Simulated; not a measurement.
Theory: DFT PBE, scalar-relativistic, plane waves, PAW. Settings: cutoff 420 eV, Γ-centred meshes spaced at most about 0.3 Å⁻¹, and about 0.25 Å⁻¹ or finer for metals (2π included), Gaussian smearing. No spin polarisation.

All energies are static (0 K, no zero-point motion).

Two forms of SiSn₅ were relaxed alike.

A.

```xyz
6
Lattice="3.3639 1.9421 4.1284 -3.3639 1.9421 4.1284 0.0000 -3.8843 4.1284" Properties=species:S:1:pos:R:3 pbc="T T T"
Si    0.0000    0.0000    6.1925
Sn    0.0000    1.9421    4.1284
Sn   -1.6819   -0.9711    4.1284
Sn    1.6819   -0.9711    4.1284
Sn    0.0000    0.0000    1.5419
Sn    0.0000    0.0000   10.8431
```

B.

```xyz
6
Lattice="3.3671 0.0000 0.0000 -1.6836 2.9160 0.0000 0.0000 0.0000 15.8429" Properties=species:S:1:pos:R:3 pbc="T T T"
Si    0.0000    0.0000    0.0000
Sn    1.6836    0.9720   13.5776
Sn    0.0000    0.0000   10.7115
Sn    1.6836    0.9720    7.9214
Sn    0.0000    0.0000    5.1314
Sn    1.6836    0.9720    2.2653
```

Task: Which form is favoured at zero pressure, and by what margin per atom?

Result: B is lower, by 44 meV/atom. A has space group R-3m (No. 166), 27.0 Å³/atom and no gap on its mesh; B has Si and Sn ordered on hcp sites, space group P-6m2 (No. 187), 25.9 Å³/atom and no gap. Counting Sn atoms around Si (those within 1.25 times the shortest such distance or 1.15 times the sum of covalent radii; the shortest distance is added where it is long for a bond), A has Si 6 and B has Si 6 from 3.0 Å. The denser one is the lower, and pressure would at first widen the difference. Even the lower one lies +0.22 eV/atom against the reference forms of the elements (uncorrected), so neither is stable at this level. In A, around Si lie 6 Sn at 2.83 Å and 6 Sn at 3.92 Å; Sn on a site of symmetry 2/m has 2 Si at 2.83 Å, 6 Sn at 3.23–3.36 Å and 4 Sn at 3.70 Å; around Sn on a site of symmetry 3m lie 4 Sn at 3.08–3.23 Å, 6 Sn at 3.70 Å, 3 Si at 3.92 Å and 3 Sn at 4.02 Å. In B, Si is surrounded by 6 Sn at 2.99 Å and 6 Si at 3.37 Å; around Sn on a site of symmetry 3m lie 3 Si at 2.99 Å and 9 Sn at 3.37–3.46 Å; Sn on a second site of symmetry 3m is surrounded by 12 Sn at 3.37–3.46 Å; 1 more site not described. Both come from invented guesses. The lowest form computed isn't among them: it has Si and Sn ordered on diamond sites, space group P-3m1 (No. 164), 33.9 Å³/atom and lies 100 meV/atom below the best shown.

Cells relaxed within their symmetry can be saddle points. Some structure types and database cells were kept out of the candidates from the start, so a known form may be missing.

B wins over A, but both are poor hosts for silicon. The Si–Sn contacts, 2.83 Å in A and 2.99 Å in B, are well beyond a normal single bond, and the Si–Si spacing of 3.37 Å within B's silicon layer is set by the tin lattice rather than by bonding. Since A has the shorter Si–Sn contacts yet lies higher, these don't decide the order; the more even close packing of tin in B probably does.

The lower energy of the diamond-ordered form fits the preference of both elements for directed sp³ bonds at low temperature. Even there, mixing costs energy: the size mismatch strains the network, while the small electronegativity difference offers little ionic gain in return. This agrees with the known near-immiscibility of silicon and tin.

Compression should favour B over the much more open diamond-type arrangement, much as it favours metallic over grey tin. That wouldn't by itself make B a stable compound, because the elements also have denser forms under pressure.
